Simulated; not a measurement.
Level of theory: DFT PBE, scalar-relativistic, plane waves, PAW. Settings: cutoff 420 eV, Γ-centred meshes spaced at most about 0.3 Å⁻¹ (2π included), Gaussian smearing. No spin polarisation.

These are static total energies at zero pressure.

Two forms of Be₃Se₂S were relaxed alike.

A. Space group P3m1 (No. 156), trigonal, a = 3.593 Å, c = 8.795 Å. Around Be on its first site lie 3 S at 2.17 Å and 1 Se at 2.25 Å; Be on its second site has 1 S at 2.11 Å and 3 Se at 2.22 Å; around Be on its third site lie 4 Se at 2.21–2.24 Å; Se on its first site has 4 Be at 2.21–2.25 Å; around S lie 4 Be at 2.11–2.17 Å; 1 more site not described.

B. Space group P6_3mc (No. 186), hexagonal, a = 3.583 Å, c = 17.702 Å. Be on its first site has 1 S at 2.12 Å and 3 Se at 2.22 Å; around Be on its second site lie 4 Se at 2.21–2.24 Å; around Be on its third site lie 3 S at 2.17 Å and 1 Se at 2.26 Å; Se on its first site is surrounded by 4 Be at 2.22–2.24 Å; S is surrounded by 4 Be at 2.12–2.17 Å; 1 more site not described.

**Question.** Which would you expect to be lower, and how large is the difference?

**Answer.** A is lower, by 6 meV/atom. A has Se and S ordered on zinc blende sites, space group P3m1 (No. 156), 16.4 Å³/atom and a gap of 2.61 eV on its mesh; B has Se and S ordered on wurtzite sites, space group P6_3mc (No. 186), 16.4 Å³/atom and a gap of 3.24 eV. Both come from invented guesses. The lowest form computed isn't among them: it has Se and S ordered on zinc blende sites, space group Imm2 (No. 44), 16.4 Å³/atom and lies 8 meV/atom below the best shown.

Kohn–Sham gaps at this level usually fall short of measured ones. Cells relaxed within their symmetry can be saddle points. Some candidate types were left out of the draw beforehand, so a known form may be missing.
